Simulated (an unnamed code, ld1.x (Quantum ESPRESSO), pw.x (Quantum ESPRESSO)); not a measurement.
**What a changed setting does to a pw.x run (bcc Tl)**

Potential: norm-conserving Troullier–Martins (Kleinman–Bylander form), ld1.x (Quantum ESPRESSO) 7.5, LDA (PW92); core [Xe] 4f14, reference 5d10 6s2 6p1; waves: 6p (bound): rc 3.06 bohr; 5d (bound): rc 2.15 bohr; 6s (bound): rc 1.70 bohr; local part: the s channel; core correction: Bessel-smoothed model core inside 0.85 bohr.

The reference run (k-mesh 12³, cutoffs 110/440 Ry, Fermi–Dirac 0.01 Ry, mixing_beta 0.4, conv_thr 1e-9, no spin) gives 0.03 GPa at 27.495 Å³/atom, where all-electron LAPW gives -0.27 GPa. This run, with its own iteration cap, changes conv_thr to 1.0, a wrong or extreme entry chosen on purpose.

```
&control
  calculation='scf', prefix='x', pseudo_dir='./', outdir='./tmp', tstress=.true., disk_io='none'
/
&system
  ibrav=0, nat=1, ntyp=1, ecutwfc=110, ecutrho=440, nbnd=14,
  occupations='smearing', smearing='fd', degauss=0.01
/
&electrons
  conv_thr=1, mixing_beta=0.4, electron_maxstep=70
/
ATOMIC_SPECIES
Tl 1.0 Tl.UPF
CELL_PARAMETERS angstrom
  -1.90136098 1.90136098 1.90136098
  1.90136098 -1.90136098 1.90136098
  1.90136098 1.90136098 -1.90136098
ATOMIC_POSITIONS crystal
Tl 0.0000 0.0000 0.0000
K_POINTS automatic
12 12 12 0 0 0
```

```bash
pw.x < Tl.scf.in > Tl.scf.out
```

**Question.** How does the run end?

**Answer.** It converges in 1 iterations; the free energy moves by +36.3 meV/atom and the pressure by -28.64 GPa. The result is not a property of the crystal.

```
Message from routine setup:
     using ibrav=0 with symmetry is DISCOURAGED, use correct ibrav instead
     lattice parameter (alat)  =       6.2233  a.u.
     unit-cell volume          =     185.5455 (a.u.)^3
     number of electrons       =        13.00
     number of Kohn-Sham states=           14
     kinetic-energy cutoff     =     110.0000  Ry
     charge density cutoff     =     440.0000  Ry
     scf convergence threshold =      1.0E+00
     Exchange-correlation= PW
     number of k points=    72  Fermi-Dirac smearing, width (Ry)=  0.0100
     iteration #  1     ecut=   110.00 Ry     beta= 0.40
     the Fermi energy is    11.0436 ev
!    total energy              =    -165.16748870 Ry
     estimated scf accuracy    <       0.00677131 Ry
     smearing contrib. (-TS)   =      -0.00219055 Ry
     The total energy is F=E-TS. E is the sum of the following terms:
     one-electron contribution =     -16.53791274 Ry
     hartree contribution      =      19.54244891 Ry
     xc contribution           =     -82.58374542 Ry
     ewald contribution        =     -85.58608890 Ry
     convergence has been achieved in   1 iterations
          total   stress  (Ry/bohr**3)                   (kbar)     P=     -286.14
     Message from routine punch:
     Nothing written, as per user request (disk_io='none')
```

The run took about 10 s on one core of a shared host (Intel(R) Xeon(R) 6975P-C, 192 threads, 378 GiB, load 86).
